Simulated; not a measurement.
KI built on the zincblende prototype, relaxed with r2SCAN. The symmetry is F-43m (No. 216, cubic); a = 7.932 Å in the conventional setting, 62.38 Å³ an atom. K has 4 I at 3.43 Å; I has 4 K at 3.43 Å.

The axes x, y and z are those of this cell:
```
K I
1.0
     0.00000    3.96589    3.96589
     3.96589    0.00000    3.96589
     3.96589    3.96589    0.00000
K I
1 1
Direct
  0.00000 0.00000 0.00000
  0.25000 0.25000 0.25000
```

Unstrained: With PBE the valence top lies at Γ–K (0.39 of the way from Γ) and the conduction bottom at Γ, 3.931 eV higher; the smallest vertical gap, at Γ, is 3.934 eV. Least and direct gap differ so little that the kind isn't settled. The r2SCAN gap is indirect, 4.472 eV (Γ–K (0.39 of the way from Γ) to Γ), below the direct gap of 4.476 eV at Γ. Least and direct gap differ so little that the kind isn't settled. The HSE06 gap is indirect, 4.880 eV (Γ–K (0.39 of the way from Γ) to Γ), below the direct gap of 4.882 eV at Γ. Least and direct gap differ so little that the kind isn't settled. Meshes: PBE 6×6×6, r2SCAN 6×6×6, HSE06 4×4×4. Strains are changes of length per length, and xy shears are angles. After each strain the atoms were relaxed again with r2SCAN within the symmetry that the strain leaves, so tilts or polar shifts that break it weren't tested; points keep the names that they have in the unstrained zone. The cell comes from a prototype generator: it can be a known phase or a hypothetical one. Spin polarisation is off.

(1) Estimate what isotropic -2.0 % on every length does to the gap.

(2) For epitaxial +1.0 % in the xy plane, how far does the free direction move, and what happens to the gap?

(3) Estimate what uniaxial -0.5 % along [111], other directions held does to the gap.

(4) For epitaxial -2.5 % in the xy plane, how far does the free direction move, and what happens to the gap?

(5) Estimate what xy shear, engineering strain (angle) -5.0 % does to the gap.

(6) Order the strained cells by their HSE06 gap, smallest first.
A. epitaxial +1.0 % in the xy plane
B. isotropic -2.0 % on every length
C. uniaxial -0.5 % along [111], other directions held
D. xy shear, engineering strain (angle) -5.0 %
E. epitaxial -2.5 % in the xy plane

## Answers

(1) PBE: the gap goes from 3.931 to 4.028 eV (+0.097 eV); the edges go from Γ–K (0.39) → Γ to Γ–K (0.44) → Γ. r2SCAN: the gap goes from 4.472 to 4.555 eV (+0.083 eV); the edges go from Γ–K (0.39) → Γ to Γ–K (0.44) → Γ. HSE06: the gap goes from 4.880 to 4.984 eV (+0.104 eV); the edges go from Γ–K (0.39) → Γ to Γ–K (0.44) → Γ. The r2SCAN energy rises by 6.0 meV an atom.

(2) The normal strain at zero normal stress is -1.96 %, 1.96 of the in-plane strain with the sign turned. PBE: the gap goes from 3.931 to 3.922 eV (-0.009 eV); least and direct gap lie within 0.04 eV, so its kind isn't settled. r2SCAN: the gap goes from 4.472 to 4.463 eV (-0.009 eV); least and direct gap lie within 0.04 eV, so its kind isn't settled. HSE06: the gap goes from 4.880 to 4.869 eV (-0.011 eV); least and direct gap lie within 0.04 eV, so its kind isn't settled.

(3) PBE: the gap goes from 3.931 to 3.937 eV (+0.006 eV). r2SCAN: the gap goes from 4.472 to 4.477 eV (+0.005 eV). HSE06: the gap goes from 4.880 to 4.887 eV (+0.007 eV). The r2SCAN energy rises by 0.1 meV an atom.

(4) The normal strain at zero normal stress is +4.50 %, 1.80 of the in-plane strain with the sign turned. PBE: the gap goes from 3.931 to 3.899 eV (-0.032 eV); the edges go from Γ–K (0.39) → Γ to (0.208, 0.208, 0.427) → Γ. r2SCAN: the gap goes from 4.472 to 4.439 eV (-0.033 eV); the edges go from Γ–K (0.39) → Γ to (0.208, 0.208, 0.427) → Γ. HSE06: the gap goes from 4.880 to 4.849 eV (-0.031 eV); the edges go from Γ–K (0.39) → Γ to (0.208, 0.208, 0.427) → Γ.

(5) PBE: the gap goes from 3.931 to 3.883 eV (-0.048 eV); the edges go from Γ–K (0.39) → Γ to Γ–K (0.25) → Γ. r2SCAN: the gap goes from 4.472 to 4.423 eV (-0.049 eV); the edges go from Γ–K (0.39) → Γ to Γ–K (0.25) → Γ. HSE06: the gap goes from 4.880 to 4.830 eV (-0.050 eV); least and direct gap lie within 0.04 eV, so its kind isn't settled. The r2SCAN energy rises by 0.6 meV an atom.

(6) D (4.83 eV), E (4.85 eV), A (4.87 eV), C (4.89 eV), B (4.98 eV).

No spin-orbit coupling is included; it can move band edges with weight on the heavy atoms by tenths of an eV.

Where an edge lies off the special points, it is a point of the mesh or the k point where a search put PBE's edge or least direct gap, reused for the other functionals, whose own edges may lie a little apart.

Coordinates of k points refer to the reciprocal vectors of the primitive cell of the runs.

The meshes of the hybrids are coarse, so their gaps aren't converged to the digits shown.

For some runs the program warns that the potential is rough where the density is thin, which bears on empty states near the vacuum.

Wall time of the runs with 2 atoms in the input: PBE single point (6 runs), 1.7 to 3.2 s each; r2SCAN single point (6 runs), 3.5 to 7.7 s each; HSE06 single point (6 runs), 38 to 62 s each. They ran on 4 threads of Intel Xeon Platinum 8259CL (Skylake/Cascade Lake). Launch command: `dft run input.yaml --threads 4 --pin off --max-ram 4608MiB --backend cpu --events-out ev --progress --plain --runs-dir out`. This isn't a like-for-like benchmark. The hosts were shared, so the times are rough. The program was a development build.
